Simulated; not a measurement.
# Polymorphs of ScGe₄

Theory: DFT PBE, scalar-relativistic, plane waves, PAW. Settings: cutoff 420 eV, Γ-centred meshes spaced at most about 0.3 Å⁻¹, and about 0.25 Å⁻¹ or finer for metals (2π included), Gaussian smearing. No spin polarisation.

The zero of energy is the elements' standard structures at the same level; no fitted shifts are applied.

Temperature and zero-point effects are left out. The comparison covers the computed candidates alone.

Invented guesses were relaxed alike, and ends that match in structure were merged. ΔE counts from the first row. Coordination counts Ge atoms around Sc (those within 1.25 times the shortest such distance or 1.15 times the sum of covalent radii; a plus sign parts nearer from farther groups). The ends were matched against large subsets of the Crystallography Open Database and the Materials Project, so a missing match doesn't prove that a structure is unreported.

| # | reached from | type and space group | atoms | Å³/atom | coordination | ΔE (meV/atom) | gap on mesh (eV) | in databases |
| --- | --- | --- | --- | --- | --- | --- | --- | --- |
| 1 | 4-connected net of one element, guests in its cages, changed on relaxing | P4/mmm (No. 123) | 5 | 21.0 | Sc 8 | 0 | 0.00 | no match |
| 2 | 4-connected net of one element, guests in its cages | P2 (No. 3) | 5 | 21.0 | Sc 8 | 68 | 0.00 | no match |
| 3 | 4-connected net of one element, guests in its cages | I4/mcm (No. 140) | 10 | 22.1 | Sc 8+8 | 301 | 0.00 | no match |
| 4 | random cell | Pm-3m (No. 221) | 5 | 26.5 | Sc 6 | 774 | 0.00 | no match |

The lowest: Space group P4/mmm (No. 123), tetragonal, a = 6.010 Å, c = 2.911 Å. Sc has 8 Ge at 2.84 Å and 2 Sc at 2.91 Å; Ge has 2 Ge at 2.56 Å, 2 Sc at 2.84 Å and 2 Ge at 2.91 Å. Its energy over the elements is −0.14 eV/atom. Whether it is stable depends on the other phases of the system, which aren't compared here. An observed structure of this formula, if there is one, may be missing.

```
CELL_PARAMETERS angstrom
6.01006 0.00000 0.00000
0.00000 6.01006 0.00000
0.00000 0.00000 2.91107
ATOMIC_POSITIONS crystal
Sc 0.00000 0.00000 0.50000
Ge 0.28725 0.71275 0.00000
Ge 0.71275 0.71275 0.00000
Ge 0.28725 0.28725 0.00000
Ge 0.71275 0.28725 0.00000
```

The second: Space group P2 (No. 3), monoclinic, a = 4.006 Å, b = 6.226 Å, c = 4.205 Å, β = 92.5°. Sc is surrounded by 8 Ge at 2.80–2.97 Å; Ge on a site of symmetry 1 is surrounded by 2 Ge at 2.54–2.57 Å, 2 Ge at 2.76–2.80 Å, 1 Sc at 2.86 Å and 1 Ge at 2.99 Å; around Ge on a site of symmetry 2 lie 2 Ge at 2.57 Å, 2 Ge at 2.73 Å and 2 Sc at 2.80 Å; Ge on a second site of symmetry 2 has 4 Ge at 2.73–2.80 Å and 4 Sc at 2.84–2.97 Å. Counting Ge atoms around Sc, the first and the second both have Sc 8. The first holds Ge–Ge units of three or more atoms (shortest 2.56 Å); the second holds Ge–Ge chains (shortest 2.54 Å). Cells relaxed within their symmetry can be saddle points. Some candidate types were left out of the draw beforehand, so a known form may be missing.
